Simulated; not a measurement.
# How well defined is a computed U? GdPd3 by linear response

```
Gd Pd
1.0
     4.08000    0.00000    0.00000
     0.00000    4.08000    0.00000
     0.00000    0.00000    4.08000
Gd Pd
1 3
Direct
  0.00000 0.00000 0.00000
  0.00000 0.50000 0.50000
  0.50000 0.50000 0.00000
  0.50000 0.00000 0.50000
```

Plane waves and PAW, scalar-relativistic (no spin–orbit coupling), 6×6×6 k-mesh, space group Pm-3m; spin: collinear, parallel start. U acts on the Gd 4f shell and is computed by perturbation theory on the q mesh given, once.

**Question.** What U results, and how much does the protocol matter?

**Answer.** 
| functional | mode | start | q mesh | projectors | cutoff (eV) | U (eV) | occupation in the last response cycle | gap with U | largest moment with U (μB) |
| --- | --- | --- | --- | --- | --- | --- | --- | --- | --- |
| PBE | one shot | U = 0 | 2×2×2 | all electron orthogonalised atomic | 420 | Gd 4f: 4.83 | 7.12 | zero (metallic on this mesh) | 7.04 |
| PBE | one shot | U = 0 | 3×3×3 | all electron orthogonalised atomic | 420 | Gd 4f: 4.89 | 7.12 | zero (metallic on this mesh) | 7.04 |
| PBE | one shot | U = 0 | 2×2×2 | orthogonalised atomic | 420 | Gd 4f: 3.61 | 7.15 | zero (metallic on this mesh) | 7.03 |

U is the difference of the inverse responses of the shell's occupation to a shift of its level, χ0⁻¹ − χ⁻¹. For the run that gives 3.61 eV: 1/(-0.08763) − 1/(-0.06656) = -11.41 + 15.02 = 3.61 eV. χ0 is the response at fixed potentials; the self-consistent χ is smaller in size, because the electrons' repulsion opposes the change. With all else alike, changing the q mesh from 2×2×2 to 3×3×3 moves U by +0.06 eV; changing the projectors from all electron orthogonalised atomic to orthogonalised atomic moves U by -1.22 eV. The values for Gd 4f spread over 1.3 eV, so a U holds for its own projectors and protocol alone. Of 5 runs of this kind 2 are left out: 2 are in doubt (a U out of range, a response too weak to invert, a state that may not be the lowest or a known fault).

Caveats: U still moves with the q mesh, and no finer one shows it settled; filled bands differ between k-points; near a full or half-full shell U depends strongly on the state from which it is measured; only parallel moments were run, and the real order may differ.

The choice of projectors matters far more here than the q mesh, although the 4f occupation and the moment barely change. Both sets therefore describe essentially the same half-filled, trivalent Gd shell and differ mainly in how they register its response. Because U is a small difference between two large inverse responses, modest changes in how the projectors weight the 4f orbital and its hybridised tails are amplified.

The moment is insensitive because intra-atomic exchange already fills the majority 4f states and leaves the minority states almost empty. The metallic result is equally unsurprising, since Pd 4d and Gd 5d states, on which U does not act, can carry the conduction.

All three values lie below the effective U usually needed to reproduce the 4f splitting seen in spectroscopy of Gd metals. A likely cause is that PBE without U places the empty minority 4f states too close to the Fermi level, which exaggerates their hybridisation and response. The steady moment does not show which U would place the 4f levels correctly.

Run times: 3 timed runs behind this (inputs of 4 atoms) took 34 to 56 s of wall time each, on 4 threads of Intel Xeon Platinum 8375C (Ice Lake). Launch command: `dft run input.yaml --threads 4 --pin off --max-ram 6144MiB --backend cpu --events-out ev --progress --plain --runs-dir out`. The hosts were shared, so the times are rough. The program was a development build.
